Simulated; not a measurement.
Computed with DFT PBE, scalar-relativistic, plane waves, PAW. Settings: cutoff 420 eV, Γ-centred meshes spaced at most about 0.3 Å⁻¹, and about 0.25 Å⁻¹ or finer for metals (2π included), Gaussian smearing. No spin polarisation.

Each guess is relaxed in cell and atoms at zero pressure, on a coarse mesh first where it starts far from rest and then on a converged one. The steps can't lower the symmetry of the start, but it can rise. Energies are static (0 K, no zero-point motion).

Two unrelaxed guesses for Si3Br:

A.

```
Si Br
1.0
     4.39654    0.00000    0.00000
     0.00000    4.39654    0.00000
     0.00000    0.00000    4.39654
Si Br
3 1
Direct
  0.50000 0.00000 0.00000
  0.00000 0.50000 0.00000
  0.00000 0.00000 0.50000
  0.50000 0.50000 0.50000
```

B.

```
Si Br
1.0
     0.00000    3.61248    3.61248
     3.61248    0.00000    3.61248
     3.61248    3.61248    0.00000
Si Br
3 1
Direct
  0.25000 0.25000 0.25000
  0.75000 0.75000 0.75000
  0.50000 0.50000 0.50000
  0.00000 0.00000 0.00000
```

Question: Which guess leads to the lower structure, and by how much?

Answer: B ends lower, by 210 meV/atom. A: Pm-3m at 21.2 Å³/atom → Pm-3m at 18.8 Å³/atom; B: Fm-3m at 23.6 Å³/atom → Fm-3m (BiF3 (D0_3) type) at 17.9 Å³/atom. Counting Si atoms around Br (those within 1.25 times the shortest such distance or 1.15 times the sum of covalent radii; a plus sign parts nearer from farther groups; the shortest distance is added where it is long for a bond), the end of A has Br 12 from 3.0 Å and the end of B has Br 8+6 from 2.9 Å. End of A. Conventional cell: a = 4.221 Å. Si has 4 Br at 2.98 Å and 8 Si at 2.98 Å; Br is surrounded by 12 Si at 2.98 Å. End of B. Conventional cell: a = 6.589 Å. Si on a site of symmetry -43m is surrounded by 4 Br at 2.85 Å, 4 Si at 2.85 Å and 6 Si at 3.29 Å; Si on a site of symmetry m-3m has 8 Si at 2.85 Å and 6 Br at 3.29 Å; Br has 8 Si at 2.85 Å and 6 Si at 3.29 Å.

Ends held by symmetry can be saddle points. Neither end is the lowest form computed: that has space group R-3m (No. 166) and lies 0.97 eV/atom below the better end. Even the lowest of the cells shown lies +0.75 eV/atom against the elements. In Fm-3m, Pm-3m an odd number of electrons in the primitive cell allows no gap without spin; a larger cell or a magnetic state could open one. Some types were kept out of the candidates beforehand, so the set may lack a known form.
